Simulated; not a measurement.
## AlGa$_{2}$Sb$_{3}$ (I-4m2) at 2 levels of theory

One geometry, relaxed with PBE; plane waves with PAW potentials, scalar-relativistic. No spin polarisation. Gaps are the least over mesh and band path; pressure is positive in compression.

```
Al Ga Sb
1.0
    -2.19870    2.19870    9.32384
     2.19870   -2.19870    9.32384
     2.19870    2.19870   -9.32384
Al Ga Sb
1 2 3
Direct
  0.75000 0.25000 0.50000
  0.41689 0.91689 0.50000
  0.08311 0.58311 0.50000
  0.00000 0.00000 0.00000
  0.66657 0.66657 0.00000
  0.33343 0.33343 0.00000
```

| level | cutoff (eV) | k mesh | gap (eV) | pressure (GPa) |
| --- | --- | --- | --- | --- |
| PBE | 420 | 12×12×12 | 0.16 | 0.0 |

**Question.** What comes out on the same cell with LDA?

**Answer.**
```
level  cutoff (eV)    k mesh  gap (eV)  pressure (GPa)
  LDA          420  12×12×12         0            -3.4
```

Spin-orbit coupling matters for the bands of heavy elements and is left out. The smearing is narrow for a metal on this mesh.

The cell was found from a structure generator's guess, not taken from experiment.

Wall time of the runs with 6 atoms in the input, where recorded: LDA single point, 12 min; PBE cell relaxation, 13 min; PBE single point, 14 min. They ran on one thread of AMD EPYC (Zen 3). Each time covers all that its run computed. The hosts were shared with other jobs. The program was a development build.
